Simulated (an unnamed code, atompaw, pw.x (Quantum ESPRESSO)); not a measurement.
## Equation-of-state test of one PAW (atompaw) potential (ruthenium (Ru))

ruthenium, PAW, made with atompaw 4.2.0.5 (LDA (PW92), scalar-relativistic). Core [Kr], reference 4d7 5s1 5p0. Waves: 5s (bound): rc 3.00 bohr; 5s channel at 2.55 Ry: rc 3.00 bohr; 5p (bound, empty): rc 3.00 bohr; 5p channel at 2 Ry: rc 3.00 bohr; 4d (bound): rc 3.00 bohr; 4d channel at 0.45 Ry: rc 3.00 bohr. Local part: bessel scheme, radius 2.45 bohr. Core correction: smooth core density matched at 2.40 bohr. Augmentation charge: sinc compensation charge, radius 2.85 bohr; PAW radius 3.00 bohr; waves and projectors: custom polynom vanderbiltortho.

Atomic tests: cutoffs needed: 10 Ry and 18 Ry (the cutoffs (Ry, on a coarse ladder) from which the occupation-weighted sum of valence levels, in a spherical-Bessel basis at the reference potential, stays within 10 and 1 mRy of its value at 400 Ry); ghost test: no extra level below or beside the all-electron valence levels (s, p, d, f tested) (spherical-Bessel basis up to 400 Ry, 20 bohr box); lowest eigenvalue of the overlap operator: 0.08 (s channel).

Crystal test: fcc Ru in pw.x 7.5, no spin, 15³ k-points, Fermi–Dirac smearing 0.01 Ry, cutoffs 40/400 Ry. The reference is all-electron LAPW (unnamed code) with the same functional, mesh and smearing; V0 and B0 come from Birch–Murnaghan fits to the pressures at five volumes. Errors are pseudo minus all-electron; Δ is the rms difference of the E(V) curves that follow from these fits, minima aligned, over ±6 % about the mean V0. Mesh and smearing are coarse, so the numbers serve the comparison and aren't converged zero-temperature values; the lattice is a test structure that the element need not adopt.

```tsv
V (Å³/atom)	P all-electron (GPa)	P pseudo (GPa)
12.471	21.99	41.36
12.799	10.74	27.37
13.127	0.99	15.34
13.455	-7.45	4.92
13.783	-14.75	-3.95
```

All-electron: a0 = 3.748 Å (V0 = 13.16 Å³/atom), B0 = 357.6 GPa.

Pseudopotential: mean pressure error (GPa): +14.71; a0 (Å): 3.792; a0 error (%): +1.17; B0 error (%): +2.9; Δ (meV/atom): 38.0. The largest radius (3.00 bohr) exceeds half the bond length (2.50 bohr), so the spheres overlap, which is one possible source of error among others. This is a poor potential for the solid.

**Question.** At the middle volume, how do free energy and pressure move when the wave cutoff is lowered (ecutrho held at 400 Ry)?

**Answer.**

```csv
cutoff (Ry),shift of F (meV/atom),shift of P (GPa)
18,+9.0,-0.69
24,+3.0,-0.11
32,+0.2,-0.12
```

The 8 pw.x runs together took about 52 s on one core of a shared server CPU.
